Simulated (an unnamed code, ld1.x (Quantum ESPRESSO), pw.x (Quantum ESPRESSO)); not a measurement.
**From atom to crystal: ultrasoft potential for platinum**

```
Element                 : platinum
Generator               : ld1.x (Quantum ESPRESSO) 7.5
Type                    : ultrasoft
Functional              : PBE
Relativity              : scalar-relativistic
Frozen core             : [Xe] 4f14
Valence charge          : 10
Reference configuration : 5d9 6s1 6p0
Partial waves           : 6s (bound): rcut 2.15, rcutus 2.60 bohr; 6s channel at 4.3 Ry: rcut 2.15, rcutus 2.60 bohr; 6p (bound, empty): rcut 2.90, rcutus 4.00 bohr; 6p channel at 2.75 Ry: rcut 2.90, rcutus 4.00 bohr; 5d (bound): rcut 1.35, rcutus 1.75 bohr; 5d channel at 0.1 Ry: rcut 1.35, rcutus 1.75 bohr
Local potential         : all-electron potential smoothed inside 2.50 bohr (lloc = -1)
Core correction         : none
Augmentation charge     : PSQ, radius 1.45 bohr
```

Atomic tests: cutoffs needed: 35 Ry and 55 Ry (the cutoffs (Ry, on a coarse ladder) from which the occupation-weighted sum of valence levels, in a spherical-Bessel basis at the reference potential, stays within 10 and 1 mRy of its value at 400 Ry); ghost test: no extra level below or beside the all-electron valence levels (s, p, d, f tested) (spherical-Bessel basis up to 400 Ry, 20 bohr box); configuration tests: test run stopped at test 1 of 7 (negative rho).

Crystal test: sc Pt in pw.x 7.5, no spin, 12³ k-points, Fermi–Dirac smearing 0.01 Ry, cutoffs 70/560 Ry. The lattice is a test structure that the element need not adopt, and mesh and smearing are coarse.

pw.x input:

```
&control
  calculation='scf', prefix='x', pseudo_dir='./', outdir='./tmp', tstress=.true., disk_io='none'
/
&system
  ibrav=0, nat=1, ntyp=1, ecutwfc=70, ecutrho=560, nbnd=12,
  occupations='smearing', smearing='fd', degauss=0.01
/
&electrons
  conv_thr=1e-09, mixing_beta=0.4, electron_maxstep=70
/
ATOMIC_SPECIES
Pt 1.0 Pt.UPF
CELL_PARAMETERS angstrom
  2.63007484 0.00000000 0.00000000
  0.00000000 2.63007484 0.00000000
  0.00000000 0.00000000 2.63007484
ATOMIC_POSITIONS crystal
Pt 0.0000 0.0000 0.0000
K_POINTS automatic
12 12 12 0 0 0
```

```bash
pw.x < Pt.scf.in > Pt.scf.out
```

**Question.** How does the run end?

**Answer.** Failed: no self-consistency to 1e-9 Ry within 70 iterations. The largest radius (4.00 bohr) exceeds half the bond length (2.49 bohr), so the spheres overlap, which is one possible source of error among others. Atomic configuration tests: test run stopped at test 1 of 7 (negative rho). The log shows:

```
Message from routine setup:
     using ibrav=0 with symmetry is DISCOURAGED, use correct ibrav instead
     lattice parameter (alat)  =       4.9701  a.u.
     unit-cell volume          =     122.7724 (a.u.)^3
     number of electrons       =        10.00
     number of Kohn-Sham states=           12
     kinetic-energy cutoff     =      70.0000  Ry
     charge density cutoff     =     560.0000  Ry
     scf convergence threshold =      1.0E-09
     Exchange-correlation= PBE
     number of k points=    84  Fermi-Dirac smearing, width (Ry)=  0.0100
     iteration #  1     ecut=    70.00 Ry     beta= 0.40
     total energy              =     -52.85904386 Ry
     estimated scf accuracy    <       0.08740280 Ry
     iteration #  2     ecut=    70.00 Ry     beta= 0.40
     total energy              =     -52.90371401 Ry
     estimated scf accuracy    <       0.16551062 Ry
     iteration #  3     ecut=    70.00 Ry     beta= 0.40
     total energy              =     -52.88717582 Ry
     estimated scf accuracy    <       0.33778053 Ry
     iteration #  4     ecut=    70.00 Ry     beta= 0.40
     total energy              =     -52.81632172 Ry
     estimated scf accuracy    <       0.18341414 Ry
     [... 62 iterations left out ...]
     iteration # 67     ecut=    70.00 Ry     beta= 0.40
     total energy              =     -52.84220502 Ry
     estimated scf accuracy    <       0.15464084 Ry
     iteration # 68     ecut=    70.00 Ry     beta= 0.40
     total energy              =     -52.84935426 Ry
     estimated scf accuracy    <       0.01718800 Ry
     iteration # 69     ecut=    70.00 Ry     beta= 0.40
     total energy              =     -52.85433363 Ry
     estimated scf accuracy    <       0.00230172 Ry
     iteration # 70     ecut=    70.00 Ry     beta= 0.40
     total energy              =     -52.85043256 Ry
     estimated scf accuracy    <       0.00443083 Ry
     convergence NOT achieved after  70 iterations: stopping
     Message from routine punch:
     Nothing written, as per user request (disk_io='none')
```
